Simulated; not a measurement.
Heisenberg model of EuF2 put to the test, calculated with an electronic-structure code

Space group Fm-3m (No. 225), 3 atoms in the cell of the first input below: a = 4.098 Å, b = 4.098 Å, c = 4.098 Å, α = 60.00°, β = 60.00°, γ = 60.00°.

The cell was built from a prototype of a structure type listed for this compound, at its measured volume, taken without relaxation (pressure 4.2 GPa with this functional, without spin–orbit coupling). Functional: PBE+U (Eu 6 eV).

The couplings come from the ferromagnetic state by the force theorem with constrained moments:

```yaml
crystal:
  lattice:
    - [0.0, 2.897999016, 2.897999016]
    - [2.897999016, 0.0, 2.897999016]
    - [2.897999016, 2.897999016, 0.0]
  atoms:
    - { symbol: Eu, position: [0.0, 0.0, 0.0], spin: 7.44 }
    - { symbol: F, position: [0.25, 0.25, 0.25] }
    - { symbol: F, position: [0.75, 0.75, 0.75] }
basis:
  ecutwfc: 420
  ecutrho_ratio: 4
kpoints:
  mp_grid: { grid: [8, 8, 8] }
  band_path:
    path:
      - [[0.0, 0.0, 0.0], [0.5, 0.0, 0.5], [0.625, 0.25, 0.625]]
      - [[0.375, 0.375, 0.75], [0.0, 0.0, 0.0], [0.5, 0.5, 0.5], [0.5, 0.25, 0.75], [0.5, 0.0, 0.5]]
    npoints: 6
hamiltonian:
  xc: pbe
  hubbard: { sites: [{ species: Eu, l: f, u_eff: 6.0 }] }
scf:
  occupations: { method: gaussian, width: 0.05 }
  lower_state_search: "off"
output:
  forces: true
  stress: true
  eigenvalues: true
  populations: true
  hubbard: { sites: [{ species: Eu, l: f }] }
  eigenstates:
    nscf_kmesh: { grid: [8, 8, 8] }
    top_band: c36
    exchange_couplings: { magnetic: [{ site: 0 }] }
    magnetocrystalline_anisotropy: {}
magnetization:
  spin_polarized: true
checkpoint:
  read: start.run
  write: ck
  compress: false
  write_wavefunctions: false
  write_every: 100000
```

```bash
dft run input.yaml --threads 4 --pin off --max-ram 9216MiB --backend cpu --events-out ev --progress --plain --runs-dir out
```

start.run is the saved state of an earlier run of the same cell.

Time: 56 s on 4 threads of Intel(R) Xeon(R) Platinum 8259CL CPU @ 2.50GHz (Skylake/Cascade Lake), on a shared host, peak memory 1.7 GiB.

Couplings between Eu atoms, for E = −Σ(i≠j) J_ij e_i·e_j with unit vectors (each pair counted twice):

```
distance (Å)  neighbours  J (meV)
       4.098          12    0.012
       5.796           6   -0.007
       7.099          24    0.000
       8.197          12    0.000
       9.164          24    0.000
      10.039           8    0.000
      10.843          48    0.000
      11.592           6    0.000
      12.295          36    0.000
      12.960          24    0.000
```

14 shells out to 15.9 Å enter the sums below; those further out add 0.00 meV to J(0).

At rigid moments, leaving out the upper third of the empty bands moves a coupling by up to 26 % of the largest.

**Question.** What energy per Eu above the ferromagnet does the model give for the order with wave vector q = (0.000, 0.000, 0.500) in units of the reciprocal cell vectors?

**Answer.** E(q) − E(0) = Σ J_ij (1 − cos q·R_ij). The shells that add most, as J × Σ(1 − cos): 0.012 × 12.00 at 4.10 Å, -0.007 × 12.00 at 5.80 Å, and 0.00 meV from the 12 other shells kept; in all 0.06 meV.

Each order was then solved self-consistently. The input for the first:

```yaml
crystal:
  lattice:
    - [0.0, 2.897999016, 2.897999016]
    - [2.897999016, 0.0, 2.897999016]
    - [5.795998032, 5.795998032, 0.0]
  atoms:
    - { symbol: Eu, position: [0.0, 0.0, 0.0], spin: 7.0 }
    - { symbol: F, position: [0.25, 0.25, 0.125] }
    - { symbol: F, position: [0.75, 0.75, 0.375] }
    - { symbol: Eu, position: [0.0, 0.0, 0.5], spin: -7.0 }
    - { symbol: F, position: [0.25, 0.25, 0.625] }
    - { symbol: F, position: [0.75, 0.75, 0.875] }
basis:
  ecutwfc: 420
  ecutrho_ratio: 4
kpoints:
  mp_grid: { grid: [8, 8, 4] }
hamiltonian:
  xc: pbe
  hubbard: { sites: [{ species: Eu, l: f, u_eff: 6.0 }] }
scf:
  occupations: { method: gaussian, width: 0.05 }
  lower_state_search: "off"
output:
  forces: true
  stress: true
  eigenvalues: true
  populations: true
  hubbard: { sites: [{ species: Eu, l: f }] }
  write_density: true
  write_potential: true
  elf: true
  volumetric_format: npy
magnetization:
  spin_polarized: true
checkpoint:
  read: start.run
  write: ck
  compress: false
  write_wavefunctions: false
  write_every: 100000
```

```bash
dft run input.yaml --threads 4 --pin off --max-ram 9216MiB --backend cpu --events-out ev --progress --plain --runs-dir out
```

start.run is the saved state of an earlier run of the same cell.

Time: 4.9 s on 4 threads of Intel(R) Xeon(R) Platinum 8259CL CPU @ 2.50GHz (Skylake/Cascade Lake), on a shared host, peak memory 0.75 GiB.

Total energies count from the ferromagnet on the 8×8×8 mesh, or from a ferromagnetic run in the same doubled cell where its mesh isn't the equal of that (spin moment 6.77 μB).

```json
{"order": "collinear order in a doubled cell", "q": "0.000 0.000 0.500", "model (meV)": "0.06", "total energies (meV)": "-0.90", "largest spin moment (μB)": "6.77", "gap on the mesh (eV)": "2.72"}
{"order": "collinear order in a doubled cell", "q": "0.000 0.500 0.500", "model (meV)": "0.19", "total energies (meV)": "-1.06", "largest spin moment (μB)": "6.77", "gap on the mesh (eV)": "2.69"}
```

The model fails for most of these orders, so the couplings don't describe this magnet beyond small turns.

The model has the sign of the total energies in 0 of the 2 rows, and their size within a factor of two in none; the largest miss is 1.25 meV. The lowest state tried has q = (0.000, 0.500, 0.500), 1.06 meV under the ferromagnet. The couplings are derived for small turns about the ferromagnet.

Caveats: no spin-orbit coupling, which matters for these elements; not tested for a lower state; state of the open shells carried from another run; the order found in nature may be another, or none; the upper empty bands still move some couplings by over a tenth of the largest.

Self-consistent total energies favour both antiferromagnetic orders over the ferromagnet, whereas the couplings favour the ferromagnet. The order at q = (0.000, 0.500, 0.500) reverses only nearest neighbours within the first two Eu shells, so its energy of -1.06 meV suggests an antiferromagnetic effective nearest-neighbour exchange, opposite to the 0.012 meV obtained from the force theorem. Loss of the local moment isn't the cause, since it stays at 6.77 μB; the small-turn couplings probably miss part of the electronic response to full spin reversal.

The small energy scale is expected for Eu²⁺. Its half-filled 4f shell is compact and overlaps little with the deep 2p states of fluoride, so superexchange is weak, and virtual 4f–5d processes can add a ferromagnetic contribution that partly cancels it. With a gap in both antiferromagnetic states, there are no carriers to mediate a stronger coupling.

The results support a preference for antiparallel alignment among the states computed, but not an ordering temperature from these couplings. Magnetic dipole interactions between such large moments could also affect the choice between the two closely spaced antiferromagnetic orders.
